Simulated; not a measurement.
MoS2, MoSe2, MoTe2: one prototype (CdI2 type), with S, Se, Te on the same site. Each was relaxed with r2SCAN+rVV10 in a plane-wave code, and the gaps are read on those cells (d direct, i indirect). Simulated, non-magnetic, generated structures, which need not be known phases.

```tsv
compound	a (Å)	c (Å)	gap, PBE (eV)	gap, r2SCAN (eV)
MoS2	3.220	5.945	none (overlap 1.10)	none (overlap 1.26)
MoSe2	3.303	6.520	none (overlap 0.86)	none (overlap 0.86)
MoTe2	3.519	7.214	none (overlap 0.58)	none (overlap 0.62)
```

From MoS2 to MoSe2, a changes by +0.083 Å. From MoSe2 to MoTe2, a changes by +0.216 Å.

Spin-orbit coupling is left out, which matters wherever the heavy atoms make up the band edges.

Overlapping bands make a metal at that level, for which these meshes are coarse; small forces, stresses and energy differences are uncertain.

Cost: 12 timed runs behind this (inputs of 3 atoms) needed 2.1 to 73 s of wall time each (median 12 s), on 2 threads of Arm Neoverse V1 or Arm Neoverse V2. The hosts were shared with other jobs. The program was a development build.
